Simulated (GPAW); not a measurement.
The system is TiSe.

```
Ti Se
1.0
     3.20359    0.00000    0.00000
     0.00000    3.20359    0.00000
     0.00000    0.00000    3.20359
Ti Se
1 1
Direct
  0.00000 0.00000 0.00000
  0.50000 0.50000 0.50000
```

The cell was built by a generator and needn't be a form met in nature.

- Program: GPAW 26.7.0
- Task: relaxation of cell and atoms
- Functional: PBE
- Dispersion: D3M(BJ)
- Potentials or basis: GPAW PAW data sets (gpaw-data 1.2.1)
- Cutoff: 600 eV
- Basis: pw
- k mesh: 8 × 8 × 8
- Occupations: fermi-dirac, width 0.05 eV
- Spin: no spin polarisation

At the start: pressure -17.4 GPa; volume 16.44 Å³/atom.

Q: Where does the relaxation end?

A: Over 5 steps the energy falls by 121.1 meV/atom and the volume is 14.35 Å³/atom (-12.7 %); space group Pm-3m (No. 221, to 0.05 Å).

The path:
```csv
step,energy change (eV),largest force (eV/Å),pressure (GPa),volume (Å³)
1,0.0000,0.0000,-17.37,32.88
2,-0.1156,0.0000,-13.58,31.65
3,-0.2353,0.0000,3.22,28.18
4,-0.2424,0.0000,-0.36,28.75
5,-0.2421,0.0000,-0.01,28.69
```

Final structure:
```cif
data_structure
_symmetry_space_group_name_H-M 'P 1'
_symmetry_Int_Tables_number 1
_cell_length_a 3.0615
_cell_length_b 3.0615
_cell_length_c 3.0615
_cell_angle_alpha 90.000
_cell_angle_beta 90.000
_cell_angle_gamma 90.000
_cell_volume 28.69
loop_
_atom_site_label
_atom_site_type_symbol
_atom_site_fract_x
_atom_site_fract_y
_atom_site_fract_z
_atom_site_occupancy
Ti1 Ti 0.00000 0.00000 0.00000 1
Se1 Se 0.50000 0.50000 0.50000 1
```

Caveat: the real-space grid changes only in steps as the cell moves; pairwise dispersion overbinds metals, which lowers pressure and volume.

The GPAW run behind this (2 atoms in its input) took 47 s of wall time on one thread of Arm Neoverse V2. The host was shared with other jobs.
